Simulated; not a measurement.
**CaTiO3 at 13.4 GPa (stress–strain coefficients): relaxed-ion elastic tensor**

Level of theory: DFT PBEsol, scalar-relativistic, plane waves, PAW. Cutoff 420 eV, 8×8×8 k-points (Γ-centred), fixed occupations. No spin polarisation.

The cell is fixed (symmetry leaves no force on the atoms) and stands under 13.4 GPa:
```yaml
crystal:
  lattice:
    - [3.76290, 0.00000, 0.00000]
    - [0.00000, 3.76290, 0.00000]
    - [0.00000, 0.00000, 3.76290]
  atoms:
    - { symbol: Ca, position: [0.00000, 0.00000, 0.00000] }
    - { symbol: Ti, position: [0.50000, 0.50000, 0.50000] }
    - { symbol: O, position: [0.50000, 0.50000, 0.00000] }
    - { symbol: O, position: [0.50000, 0.00000, 0.50000] }
    - { symbol: O, position: [0.00000, 0.50000, 0.50000] }
```

The cell is the ideal cubic perovskite prototype; whether it is the stable structure of this composition wasn't checked.

**Question.** Give the relaxed-ion elastic constants (GPa, Voigt order xx yy zz yz xz xy, on the axes of the cell above).

**Answer.**
C11 = 475.5, C12 = 130.3, C13 = 130.3, C22 = 475.5, C23 = 130.3, C33 = 475.5, C44 = 106.5, C55 = 106.5, C66 = 106.5 GPa; the others vanish.

**Question.** Is the crystal stable against homogeneous strain?

**Answer.** Yes: the least eigenvalue of the tensor is 106.5 GPa.

**Question.** And the moduli of a polycrystal (Hill averages)?

**Answer.** B = 245 GPa, G = 129 GPa, E = 330 GPa, ν = 0.28.

Symmetry holds off the tilts and polar distortions that many cubic perovskites undergo.

Cost: 1 run of about 0.64 core-minutes, on Intel Xeon Platinum 8259CL (Skylake/Cascade Lake) (shared hosts).